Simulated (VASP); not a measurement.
Here is a VASP 6.6.1 calculation.

INCAR

```
PREC = Accurate
ENCUT = 520
EDIFF = 1E-6
ISMEAR = 1
SIGMA = 0.1
LREAL = F
LASPH = T
NELM = 100
ALGO = Fast
ISIF = 2
LWAVE = F
LCHARG = F
LDIPOL = T
IDIPOL = 3
DIPOL = 0.5 0.5 0.341
GGA = PE
NBANDS = 38
```

The input KPOINTS:

```
Automatic mesh
0
Gamma
  21 21 1
```

Contents of POSCAR:

```
W3C4
1.0
    1.4602435473      2.5292160153      0.0000000000
   -2.9204870946      0.0000000000      0.0000000000
    0.0000000000      0.0000000000     29.3328597884
C W
4 3
Direct
    0.6666666667      0.3333333333      0.2045487567
    0.6666666667      0.3333333333      0.2935517191
    0.6666666667      0.3333333333      0.3884533677
    0.6666666667      0.3333333333      0.4803453939
    0.0000000000      0.0000000000      0.2418923462
    0.0000000000      0.0000000000      0.3410300747
    0.0000000000      0.0000000000      0.4393195672
```

Potentials or basis: VASP PAW PBE potentials, release 64 (C, W_sv).

Run with:

```sh
$ cat potpaw_PBE.64/C/POTCAR potpaw_PBE.64/W_sv/POTCAR > POTCAR
$ mpirun -np 1 vasp_std > vasp.out
```

Task: Estimate the band gap on the k mesh.

Result: None (metal or under the smearing width).

Task: What does it give for the largest force?

Result: 2.348 eV/Å.

Forces in eV/Å, atoms in the order of the input:
```
C    0.000  0.000 -0.068
C    0.000  0.000 -0.027
C    0.000  0.000 -0.010
C    0.000  0.000 -2.069
W    0.000  0.000  0.029
W    0.000  0.000 -0.204
W    0.000  0.000  2.348
```

Spin-orbit coupling is left out, which matters for the levels of W.

The PBE single point behind this (7 atoms in its input) took 18 min of wall time on one MPI rank of Intel Xeon Platinum 8488C (Sapphire Rapids). The host was shared with other jobs.
